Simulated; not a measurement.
## Energy ranking of YMgF3 structures

Method: DFT PBE, scalar-relativistic, plane waves, PAW. All cells share a 420 eV cutoff and Γ-centred k meshes spaced at most about 0.3 Å⁻¹ (about 0.25 or finer for metals, 2π included). No spin polarisation.

The zero of energy is the elements' standard structures at the same level (F₂ as a molecule); no fitted shifts are applied.

All energies are static (0 K, no zero-point motion). The comparison covers the computed candidates alone. Kohn–Sham gaps at this level usually fall short of measured ones.

Invented guesses were relaxed alike, and ends that match in structure were merged. ΔE counts from the first row. Coordination counts F atoms around Mg and Y (those within 1.25 times the shortest such distance or 1.15 times the sum of covalent radii, 1.27 where that leaves under three; the shortest distance is added where it exceeds 1.18 times the sum of covalent radii). The ends were matched against large subsets of the Crystallography Open Database and the Materials Project, so a missing match doesn't prove that a structure is unreported.

```
#                     reached from               type and space group  atoms  Å³/atom           coordination  ΔE (meV/atom)  gap on mesh (eV)  in databases
1                  KNbO3 type (Pm)                         Pm (No. 6)      5     18.4              Y 6, Mg 2              0              0.00      no match
2              RbBiO3 type (Pm-3m)  cubic perovskite, Pm-3m (No. 221)      5     18.4  Y 6, Mg 12 from 3.2 Å            123              0.83      no match
3  perovskite family, tilts a0a0c+                   P4/mbm (No. 127)     10     18.8              Y 4, Mg 2            345              0.00      no match
```

The lowest: Space group Pm (No. 6), monoclinic, a = 4.206 Å, b = 3.725 Å, c = 6.222 Å, β = 109.6°. Around Y lie 6 F at 2.19–2.31 Å; Mg is surrounded by 2 F at 2.04–2.10 Å; F on its first site has 2 Y at 2.19–2.21 Å; F on its second site has 1 Mg at 2.04 Å and 2 Y at 2.31 Å; F on its third site has 1 Mg at 2.10 Å and 2 Y at 2.29 Å. Its energy over the elements is −2.99 eV/atom. A negative formation energy is needed for stability but isn't enough: competing phases decide. An observed structure of this formula, if there is one, may be missing.

```cif
data_structure
_symmetry_space_group_name_H-M 'Pm'
_symmetry_Int_Tables_number 6
_cell_length_a 4.2064
_cell_length_b 3.7251
_cell_length_c 6.2219
_cell_angle_alpha 90.000
_cell_angle_beta 109.552
_cell_angle_gamma 90.000
_cell_volume 91.87
loop_
_atom_site_label
_atom_site_type_symbol
_atom_site_symmetry_multiplicity
_atom_site_Wyckoff_symbol
_atom_site_fract_x
_atom_site_fract_y
_atom_site_fract_z
_atom_site_occupancy
Y1 Y 1 a 0.81536 0.00000 0.95578 1
Mg1 Mg 1 b 0.47624 0.50000 0.38103 1
F1 F 1 a 0.25733 0.00000 0.84498 1
F2 F 1 b 0.73095 0.50000 0.72437 1
F3 F 1 b 0.73643 0.50000 0.14554 1
```

The second: Space group Pm-3m (No. 221), cubic, a = 4.513 Å. Y is surrounded by 6 F at 2.26 Å; around Mg lie 12 F at 3.19 Å (long against the sum of covalent radii); F has 2 Y at 2.26 Å, 4 Mg at 3.19 Å and 8 F at 3.19 Å. Counting F atoms around Mg and Y, the first has Y 6, Mg 2 and the second has Y 6, Mg 12 from 3.2 Å. Shaken at random and relaxed again, row 1 came back. Cells without such a test can be saddle points.

```cif
data_structure
_symmetry_space_group_name_H-M 'Pm-3m'
_symmetry_Int_Tables_number 221
_cell_length_a 4.5133
_cell_length_b 4.5133
_cell_length_c 4.5133
_cell_angle_alpha 90.000
_cell_angle_beta 90.000
_cell_angle_gamma 90.000
_cell_volume 91.94
loop_
_atom_site_label
_atom_site_type_symbol
_atom_site_symmetry_multiplicity
_atom_site_Wyckoff_symbol
_atom_site_fract_x
_atom_site_fract_y
_atom_site_fract_z
_atom_site_occupancy
Y1 Y 1 b 0.50000 0.50000 0.50000 1
Mg1 Mg 1 a 0.00000 0.00000 0.00000 1
F1 F 3 c 0.50000 0.50000 0.00000 1
```

Some types were kept out of the candidates beforehand, so the set may lack a known form.
